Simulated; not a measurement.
The cell below belongs to a search over invented structures; it isn't taken from experiment.

Input and command of a plane-wave DFT calculation:

```yaml
crystal:
  lattice:
    - [7.7944424133, 0.090861098, 0.0]
    - [-1.9092671015, 3.3032311318, 0.0]
    - [0.0, 0.0, 30.0600004]
  atoms:
    - { symbol: Mg, position: [0.0107379449, 0.021812791, 0.2912846818] }
    - { symbol: Mg, position: [0.5256895586, 0.084313733, 0.303208483] }
    - { symbol: Br, position: [0.1255215365, 0.6587441168, 0.3497415197] }
    - { symbol: Br, position: [0.6329527206, 0.5941520307, 0.3524809223] }
    - { symbol: Br, position: [0.3557045537, 0.3355011434, 0.2495540185] }
    - { symbol: Br, position: [0.8493936857, 0.3054761852, 0.2501375362] }
  periodic: [true, true, false]
basis:
  ecutwfc: 420
kpoints:
  mp_grid: { grid: [4, 4, 1] }
hamiltonian:
  xc: pbe
scf:
  occupations: { method: gaussian, width: 0.1 }
  lower_state_search: "off"
output:
  forces: true
  stress: true
  eigenvalues: true
relax:
  adjacent_minimum: "off"
  f_tol: 0.025
  max_steps: 60
  cell: { stress_2d_tol: 0.08 }
```

```bash
dft run input.yaml --threads 1 --pin off --max-ram 2048MiB --backend cpu --events-out ev --progress --plain --runs-dir out
```

Processor: Arm Neoverse V1, 1 thread, on a host shared with other jobs.

**Question.** Estimate time, memory and problem size.

**Answer.** About 2.4 min, peak memory 0.73 GiB. It solves 30 bands at 10 k points (after reduction by symmetry) with about 15395 plane waves (on the last cell), in 35 SCF iterations over 5 ionic steps.
